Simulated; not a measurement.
Method: r2SCAN, with U_eff = 2.54 eV on Ti d (all-electron-ortho-atomic projectors), collinear spin; PAW, plane waves to 500 eV, 4×5×4 Γ-centred mesh, fermi-dirac occupations (width 0.1 eV), atoms fixed. The cell carries a charge of +1 e on a uniform background.

Computed maps in the lattice plane spanned by a (left to right, 5.31 Å, 16 points from zero) and b (bottom to top, 5.32 Å, 16 points from zero), 60° apart, at height 0.252 along c. The fields are smooth PAW ones with compensation charges, not the true ones near nuclei.

Valence density. Digits on a logarithmic scale: 0 up to 0.03 e/Å³, each further digit a factor of 1.6, 9 from 1.3 e/Å³ up:
```
4469999853357776
4458999974334555
4456899975433334
5655578876654334
6886545668997545
7999743469999855
7999964469999986
6999985358999997
6799996446999998
5568986445699998
5445665456678987
4333454457897665
3334444468999854
3456654457999974
4468986446899985
4479999644689986
```

Q: The cell is Ti2Hg2O5. Which atoms lie within 0.2 Å of this plane, and where (fractions of a and b)?

A: O at (0.74, 0.09), O at (0.32, 0.92), O at (0.17, 0.53), Hg at (0.73, 0.52). The whole cell:
```xyz
9
Lattice="2.6548 4.6009 -0.0039 -2.6599 4.6039 -0.0047 -2.6576 1.5314 4.4795" Properties=species:S:1:pos:R:3 pbc="T T T"
O    -0.5818    4.7362    3.3438
O    -3.6700    6.4788    3.3492
O     0.9687    4.2226    1.2524
O    -2.2598    6.0589    1.1216
O    -1.5911    3.5684    1.0254
Ti    2.6236    4.6235    0.0201
Ti   -0.0840    3.0587    2.2259
Hg   -2.7156    4.5681    3.1895
Hg   -0.0414    6.0931    0.9957
```

The state carries no moments; the state need not be the lowest.

Origin: a cell with a point defect, so it need not be a known compound. Caveats: an odd electron count with no moments left, so an order that this cell can't hold may lie lower; the k mesh is coarse if the cell is a metal; atoms or cell far from equilibrium; charged cell with a uniform background.

Cost: the run behind this (9 atoms in its input) took 2 min of wall time on 2 threads (processor not recorded). The program was a development build.
